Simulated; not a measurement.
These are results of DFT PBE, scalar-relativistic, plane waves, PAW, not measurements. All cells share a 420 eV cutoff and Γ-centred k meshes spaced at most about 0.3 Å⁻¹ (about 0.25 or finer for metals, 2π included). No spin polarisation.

Each guess is relaxed in cell and atoms at zero pressure, on a coarse mesh first where it starts far from rest and then on a converged one. The steps can't lower the symmetry of the start, but it can rise. Energies are static (0 K, no zero-point motion).

Two unrelaxed guesses for AsP₂:

A.

```cif
data_structure
_symmetry_space_group_name_H-M 'P4/mbm'
_symmetry_Int_Tables_number 127
_cell_length_a 5.9509
_cell_length_b 5.9509
_cell_length_c 2.3585
_cell_angle_alpha 90.000
_cell_angle_beta 90.000
_cell_angle_gamma 90.000
_cell_volume 83.52
loop_
_atom_site_label
_atom_site_type_symbol
_atom_site_symmetry_multiplicity
_atom_site_Wyckoff_symbol
_atom_site_fract_x
_atom_site_fract_y
_atom_site_fract_z
_atom_site_occupancy
P1 P 4 g 0.86318 0.63682 0.00000 1
As1 As 2 a 0.50000 0.50000 0.00000 1
```

B.

```cif
data_structure
_symmetry_space_group_name_H-M 'P6_3/mmc'
_symmetry_Int_Tables_number 194
_cell_length_a 3.4521
_cell_length_b 3.4521
_cell_length_c 8.7870
_cell_angle_alpha 90.000
_cell_angle_beta 90.000
_cell_angle_gamma 120.000
_cell_volume 90.69
loop_
_atom_site_label
_atom_site_type_symbol
_atom_site_symmetry_multiplicity
_atom_site_Wyckoff_symbol
_atom_site_fract_x
_atom_site_fract_y
_atom_site_fract_z
_atom_site_occupancy
P1 P 4 f 0.66667 0.33333 0.37980 1
As1 As 2 a 0.00000 0.00000 0.50000 1
```

Task: Where do they end, and which end is lower?

Result: A ends lower, by 37 meV/atom. A: P4/mbm at 13.9 Å³/atom → P4/mbm at 18.7 Å³/atom; B: P6_3/mmc at 15.1 Å³/atom → P6_3/mmc at 20.8 Å³/atom. Counting all near atoms (for each partner element, those within 1.25 times its shortest distance or 1.15 times the sum of covalent radii, where it is the nearest in units of that sum or under 1.3; a plus sign parts groups by distance over the sum of covalent radii), the end of A has As 6, P 1+4 and the end of B has As 6, P 1+3. The end of A holds P–P pairs (shortest 2.20 Å) and As–As chains (shortest 2.60 Å); the end of B holds P–P pairs (shortest 2.10 Å). End of A. Conventional cell: a = 6.582 Å, c = 2.595 Å. Around P lie 1 P at 2.20 Å, 2 P at 2.60 Å and 2 As at 2.63 Å; As is surrounded by 2 As at 2.60 Å and 4 P at 2.63 Å. End of B. Conventional cell: a = 3.943 Å, c = 9.283 Å. P has 1 P at 2.10 Å and 3 As at 2.61 Å; As is surrounded by 6 P at 2.61 Å.

Ends held by symmetry can be saddle points. Neither end is the lowest form computed: that has the marcasite type, space group Pnnm (No. 58) and lies 23 meV/atom below the better end. Even the lowest of the cells shown lies +0.22 eV/atom against the elements. Some candidate types were left out of the draw beforehand, so a known form may be missing.
